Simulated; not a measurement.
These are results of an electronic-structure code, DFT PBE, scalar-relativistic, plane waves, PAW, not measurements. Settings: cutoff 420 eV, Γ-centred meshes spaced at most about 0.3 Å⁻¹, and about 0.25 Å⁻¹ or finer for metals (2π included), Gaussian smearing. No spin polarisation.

These are static total energies at zero pressure.

Two forms of GaBi2Sb3S were relaxed alike.

A. Space group Amm2 (No. 38), orthorhombic, a = 4.225 Å, b = 9.133 Å, c = 11.641 Å. Ga is surrounded by 1 S at 2.26 Å and 2 Sb at 2.62 Å; Sb on a site of symmetry mm2 is surrounded by 2 Sb at 3.28 Å and 4 Bi at 3.30 Å; Sb on a site of symmetry m is surrounded by 1 Ga at 2.62 Å, 2 Bi at 3.09 Å, 1 Sb at 3.28 Å and 1 S at 3.35 Å; Bi has 2 Sb at 3.09 Å, 2 S at 3.12 Å and 2 Sb at 3.30 Å; S has 1 Ga at 2.26 Å, 4 Bi at 3.12 Å and 2 Sb at 3.35 Å.

B. Space group P-62m (No. 189), hexagonal, a = 6.404 Å, c = 5.385 Å. Ga is surrounded by 2 S at 2.69 Å and 3 Sb at 2.77 Å; around Sb lie 1 Ga at 2.77 Å, 4 Sb at 3.29 Å and 4 Bi at 3.29 Å; around Bi lie 6 Sb at 3.29 Å, 3 S at 3.70 Å and 3 Bi at 3.70 Å; S has 2 Ga at 2.69 Å and 6 Bi at 3.70 Å.

Question: Which is lower in energy, and by how much?

Answer: A is lower, by 24 meV/atom. A has space group Amm2 (No. 38), 32.1 Å³/atom and no gap on its mesh; B has space group P-62m (No. 189), 27.3 Å³/atom and no gap. Counting S or Sb atoms around Bi and Ga (for each partner element, those within 1.25 times its shortest distance or 1.15 times the sum of covalent radii, where it is the nearest in units of that sum or under 1.3), A has Ga 3, Bi 6 and B has Ga 5, Bi 6. The lower one is the more open, so pressure narrows the difference. Even the lower one lies +0.12 eV/atom against the reference forms of the elements (uncorrected), so neither is stable at this level. Both come from invented guesses. The lowest form computed isn't among them: it has space group P4mm (No. 99), 30.9 Å³/atom and lies 11 meV/atom below the best shown.

For metals, differences of a few meV/atom aren't resolved. Spin–orbit coupling, which can matter for Bi and Sb, is left out. Cells relaxed within their symmetry can be saddle points. Some types were kept out of the candidates beforehand, so the set may lack a known form.
